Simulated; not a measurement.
## Cd₂HgS₃: phonons across the zone

All numbers below come from DFT PBE, scalar-relativistic, plane waves, PAW. Plane waves to 420 eV; Γ-centred k mesh 8×8×4; fixed occupations. No spin polarisation. Phonons by linear response, acoustic sum rule imposed.

The cell, relaxed at this level:
```yaml
crystal:
  lattice:
    - [3.62390, -2.05530, -0.00002]
    - [3.62390, 2.05530, -0.00002]
    - [-1.11003, 0.00000, 9.68878]
  atoms:
    - { symbol: Cd, position: [0.99896, 0.59423, 0.16322] }
    - { symbol: Cd, position: [0.40577, 0.00104, 0.83678] }
    - { symbol: Hg, position: [0.69172, 0.30828, 0.50000] }
    - { symbol: S, position: [0.48407, 0.51593, 0.00000] }
    - { symbol: S, position: [0.95892, 0.53944, 0.68146] }
    - { symbol: S, position: [0.46056, 0.04108, 0.31854] }
```

The cell was found from a structure generator's guess, not taken from experiment. Spin–orbit coupling is left out, which matters for heavy elements. The q mesh is coarse, so values between its points are rough.

Force constants from linear response on a 2×2×1 q mesh.

Q: Is the structure dynamically stable on this mesh?

A: Yes, on this mesh: no mode is imaginary. Between the mesh points the interpolation dips to 18i cm⁻¹.

Q: Give the frequencies (cm⁻¹; i marks imaginary ones) at the irreducible q points, in fractions of the reciprocal vectors, the Γ row without the LO field.

A:
```json
{"q": "0.000 0.000 0.000", "star": "1", "frequencies": "0 0 0 29 35 43 54 89 110 164 166 180 186 212 217 263 309 335"}
{"q": "0.000 -0.500 0.000", "star": "2", "frequencies": "31 44 47 51 57 62 74 92 116 177 184 200 223 244 260 270 306 335"}
{"q": "-0.500 -0.500 0.000", "star": "1", "frequencies": "36 38 43 52 63 63 68 87 113 167 184 195 210 234 238 289 302 342"}
```

Cost: the PBE phonon run behind this took 9.9 min of wall time on 4 threads of Intel Xeon 6975P-C (Granite Rapids), with a peak memory of 3.6 GiB. Command: `dft run input.yaml --threads 4 --pin off --max-ram 8192MiB --backend cpu --events-out ev --progress --plain --runs-dir out`. The host was shared with other jobs. The program was a development build.
